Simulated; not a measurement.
Structure search: one ZnCl2 candidate

These are results of an electronic-structure code, DFT PBE, scalar-relativistic, plane waves, PAW, not measurements. Cutoff 420 eV, Gaussian smearing, Γ-centred meshes. Cell and atoms relax first on a coarse mesh and then on a converged one. In between, the cell is made exact in the group found at 0.06 Å. The steps can't lower the symmetry of their start. No spin polarisation.

A trial structure of ZnCl2 was built thus: 4-connected net, bridging atoms on its edges (Fd-3m, No. 227). Its size is a rough estimate.

```
Zn Cl
1.0
     0.00000    4.37204    4.37204
     4.37204    0.00000    4.37204
     4.37204    4.37204    0.00000
Zn Cl
2 4
Direct
  0.25000 0.25000 0.25000
  0.00000 0.00000 0.00000
  0.12500 0.12500 0.12500
  0.12500 0.12500 0.62500
  0.12500 0.62500 0.12500
  0.62500 0.12500 0.12500
```

Energies over the elements count from the elements' standard structures at the same level (Cl₂ as a molecule), with no fitted energy shifts.

**Question.** Which structure results?

**Answer.** The symmetry stays Fd-3m (No. 227). The end has the beta-cristobalite type. The volume per atom grows by 75.2 %, from 27.9 to 48.8 Å³. The shortest distance goes from 1.89 Å (Zn–Cl) to 2.28 Å (Zn–Cl). The energy falls by about 1.6 eV/atom (the start's value is from the coarse mesh). Conventional cell: a = 10.542 Å. Zn is surrounded by 4 Cl at 2.28 Å; Cl has 2 Zn at 2.28 Å.

```yaml
crystal:
  lattice:
    - [0.00000, 5.27101, 5.27101]
    - [5.27101, 0.00000, 5.27101]
    - [5.27101, 5.27101, 0.00000]
  atoms:
    - { symbol: Zn, position: [0.25000, 0.25000, 0.25000] }
    - { symbol: Zn, position: [0.00000, 0.00000, 0.00000] }
    - { symbol: Cl, position: [0.12500, 0.12500, 0.12500] }
    - { symbol: Cl, position: [0.12500, 0.12500, 0.62500] }
    - { symbol: Cl, position: [0.12500, 0.62500, 0.12500] }
    - { symbol: Cl, position: [0.62500, 0.12500, 0.12500] }
```

**Question.** Give its energy and gap.

**Answer.** The energy over the elements is −1.033 eV/atom and the gap on the 4×4×4 mesh of the 6-atom cell is 2.65 eV.

Whether it is stable depends on the other phases of the system, which aren't compared here.

The last run used Gaussian smearing of 0.02 eV. Kohn–Sham gaps at this level usually fall short of measured ones. Symmetry constrained the relaxation, so the result can be a saddle point. In all, the 3 runs took 54 s on 1 thread of Arm Neoverse V1, with other jobs on the host.
